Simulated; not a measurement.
Level of theory: DFT PBE, scalar-relativistic, plane waves, PAW. Settings: cutoff 420 eV, Γ-centred meshes spaced at most about 0.3 Å⁻¹, and about 0.25 Å⁻¹ or finer for metals (2π included), Gaussian smearing. No spin polarisation.

Temperature and zero-point effects are left out.

Question: Order these relaxed structures of Zr4InAs3 by energy, lowest first, with the energy over the lowest of them.
A. Space group P4/mmm (No. 123), tetragonal, a = 3.942 Å, c = 11.054 Å. Zr on a site of symmetry 4mm has 5 As at 2.65–2.79 Å and 1 In at 2.88 Å; Zr on a site of symmetry 4/mmm is surrounded by 6 As at 2.76–2.79 Å; In has 6 Zr at 2.79–2.88 Å; As on a site of symmetry 4mm is surrounded by 6 Zr at 2.76–2.79 Å; 2 more sites not described.
B. Space group I4/mmm (No. 139), tetragonal, a = 5.557 Å, c = 11.100 Å. Zr on a site of symmetry mmm has 4 As at 2.78 Å and 2 In at 2.78 Å; Zr on a site of symmetry 4mm is surrounded by 5 As at 2.63–2.78 Å and 1 In at 2.92 Å; around In lie 6 Zr at 2.78–2.92 Å; As on a site of symmetry -4m2 has 6 Zr at 2.78 Å; 1 more site not described.
C. Space group P-6m2 (No. 187), hexagonal, a = 3.731 Å, c = 14.584 Å. Zr on its first site has 3 As at 2.71 Å and 3 In at 3.10 Å; around Zr on its second site lie 6 As at 2.75–2.76 Å; In has 6 Zr at 3.10 Å; around As on a site of symmetry -6m2 lie 6 Zr at 2.75 Å; 1 more site not described.

Answer: C (0 meV/atom), B (20 meV/atom), A (49 meV/atom). Counting As atoms around In and Zr (those within 1.25 times the shortest such distance or 1.15 times the sum of covalent radii; the shortest distance is added where it is long for a bond; a slash parts the counts of unlike sites): C has Zr 3/6, In 6 from 4.4 Å; B has Zr 4/5, In 12 from 3.9 Å; A has Zr 2/5/6, In 8 from 3.9 Å. All come from invented guesses. The lowest form computed isn't among them: it has space group R-3m (No. 166), 21.6 Å³/atom and lies 28 meV/atom below the best shown.

For metals, differences of a few meV/atom aren't resolved. Cells relaxed within their symmetry can be saddle points. Some types were kept out of the candidates beforehand, so the set may lack a known form.
